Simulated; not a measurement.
Structure: Sr2TeSe as one 4-atom ordering (R-3m) on the rocksalt lattice, at its r2SCAN minimum. Space group R-3m (No. 166), trigonal; conventional cell a = 4.583 Å, c = 22.536 Å, 34.16 Å³ an atom. Se is surrounded by 6 Sr at 3.18 Å; Te is surrounded by 6 Sr at 3.31 Å; Sr is surrounded by 3 Se at 3.18 Å and 3 Te at 3.31 Å.

```cif
data_structure
_symmetry_space_group_name_H-M 'R-3m:H'
_symmetry_Int_Tables_number 166
_cell_length_a 4.5831
_cell_length_b 4.5831
_cell_length_c 22.5363
_cell_angle_alpha 90.000
_cell_angle_beta 90.000
_cell_angle_gamma 120.000
_cell_volume 409.95
loop_
_atom_site_label
_atom_site_type_symbol
_atom_site_symmetry_multiplicity
_atom_site_Wyckoff_symbol
_atom_site_fract_x
_atom_site_fract_y
_atom_site_fract_z
_atom_site_occupancy
Se1 Se 3 a 0.00000 0.00000 0.00000 1
Te1 Te 3 b 0.66667 0.33333 0.83333 1
Sr1 Sr 6 c 0.33333 0.66667 0.92171 1
```

The questions ask for values computed with an electronic-structure code on this geometry. Simulation only: non-magnetic, and no claim that this is the phase found in nature.

Given (6×6×6 mesh): With PBE the valence top lies at Γ and the conduction bottom at F, 1.81 eV higher; the smallest vertical gap, at F, is 2.44 eV.

Q: How does the gap change from PBE to PBE+SOC (6×6×6)?

A: With PBE+SOC the valence top lies at Γ and the conduction bottom at F, 1.56 eV higher; the smallest vertical gap, at Γ, is 2.29 eV. The gap differs by -0.25 eV from PBE's.

Q: Estimate the gap with r2SCAN on 6×6×6.

A: With r2SCAN the valence top lies at Γ and the conduction bottom at F, 2.21 eV higher; the smallest vertical gap, at F, is 2.84 eV. The gap differs by +0.40 eV from PBE's.

Q: Estimate the gap with HSE06 on 4×4×4.

A: With HSE06 the valence top lies at Γ and the conduction bottom at F, 2.56 eV higher; the smallest vertical gap, at F, is 3.25 eV. The gap differs by +0.75 eV from PBE's.

Q: Estimate the gap with PBE0 on 4×4×4.

A: The PBE0 gap is indirect, 3.23 eV (Γ to F), below the direct gap of 3.94 eV at F. The gap differs by +1.42 eV from PBE's.

Q: What does G0W0@PBE with 407 empty bands, a screening cutoff of 120 eV and a 4×4×4 mesh give?

A: 2.98 eV (PBE's gap over the path plus the quasiparticle shift read on the mesh). Over the mesh points the PBE gap of 1.80 eV becomes a quasiparticle gap of 2.98 eV (Γ to F), a change of +1.18 eV. Renormalisation factors Z lie between 0.76 and 0.80. G0W0 here is at a finite number of bands, screening cutoff and k mesh, not at the basis limit.

Only the levels marked +SOC include spin-orbit coupling.

Cost: 8 timed runs behind this (inputs of 4 atoms) took 10 s to 8.9 min of wall time each (median 46 s), on 2 threads (processor not recorded). Of these: PBE band structure, 10 s; r2SCAN single point, 14 s; PBE relaxation, 38 s; r2SCAN relaxation, 43 s; PBE0 single point, 3.3 min; HSE06 single point, 4.3 min. Each time covers all that its run computed. The program was a development build.
